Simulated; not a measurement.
Level of theory: DFT PBE, scalar-relativistic, plane waves, PAW. Settings: cutoff 420 eV, Γ-centred meshes spaced at most about 0.3 Å⁻¹, and about 0.25 Å⁻¹ or finer for metals (2π included), Gaussian smearing. No spin polarisation.

Each guess is relaxed in cell and atoms at zero pressure, on a coarse mesh first where it starts far from rest and then on a converged one. The steps can't lower the symmetry of the start, but it can rise. Energies are static (0 K, no zero-point motion).

Two unrelaxed guesses for AlTlS3:

A.

```
CELL_PARAMETERS angstrom
4.75400 0.00000 0.00000
-2.37700 4.11709 0.00000
0.00000 0.00000 7.50183
ATOMIC_POSITIONS crystal
Al 0.66667 0.33333 0.22507
Tl 0.33333 0.66667 0.77965
S 0.00000 0.00000 0.00449
S 0.33333 0.66667 0.36494
S 0.66667 0.33333 0.62586
```

B.

```
CELL_PARAMETERS angstrom
6.93884 0.00000 0.00000
-3.46942 6.00921 0.00000
0.00000 0.00000 5.86198
ATOMIC_POSITIONS crystal
Al 0.33333 0.66667 0.75000
Al 0.66667 0.33333 0.25000
Tl 0.00000 0.00000 0.00000
Tl 0.00000 0.00000 0.50000
S 0.16272 0.32545 0.25000
S 0.83728 0.16272 0.75000
S 0.32545 0.16272 0.75000
S 0.67455 0.83728 0.25000
S 0.16272 0.83728 0.25000
S 0.83728 0.67455 0.75000
```

Question: Which guess leads to the lower structure, and by how much?

Answer: A ends lower, by 0.67 eV/atom. A: P3m1 at 29.4 Å³/atom → P3m1 at 24.1 Å³/atom; B: P6_3/mmc at 24.4 Å³/atom → P6_3/mmc at 28.3 Å³/atom. Counting S atoms around Al and Tl (those within 1.25 times the shortest such distance or 1.15 times the sum of covalent radii; a plus sign parts nearer from farther groups; the shortest distance is added where it is long for a bond), the end of A has Al 3+3, Tl 3+3 and the end of B has Al 6 from 2.7 Å, Tl 6 from 3.3 Å. End of A. Conventional cell: a = 3.714 Å, c = 10.097 Å. Al is surrounded by 3 S at 2.39 Å and 3 S at 2.65 Å; around Tl lie 3 S at 2.57 Å and 3 S at 2.91 Å; around S on its first site lie 3 Al at 2.65 Å and 3 Tl at 2.91 Å; 2 more sites not described. End of B. Conventional cell: a = 5.347 Å, c = 11.433 Å. Al is surrounded by 6 S at 2.67 Å; Tl is surrounded by 6 S at 3.25 Å; around S lie 4 S at 2.66–2.69 Å, 2 Al at 2.67 Å and 2 Tl at 3.25 Å.

Cells without such a test can be saddle points. Shaken at random and relaxed again, the end of A falls into a cell with space group Cm (No. 8), 53 meV/atom lower and the lowest form computed, so it is a saddle point or a shallow minimum. Weakly bound directions are ill-defined at this level, which has no dispersion term (P3m1), and this can change margins and order among such cells. These runs have no spin–orbit coupling, which can matter for Tl. Some structure types and database cells were kept out of the candidates from the start, so a known form may be missing.
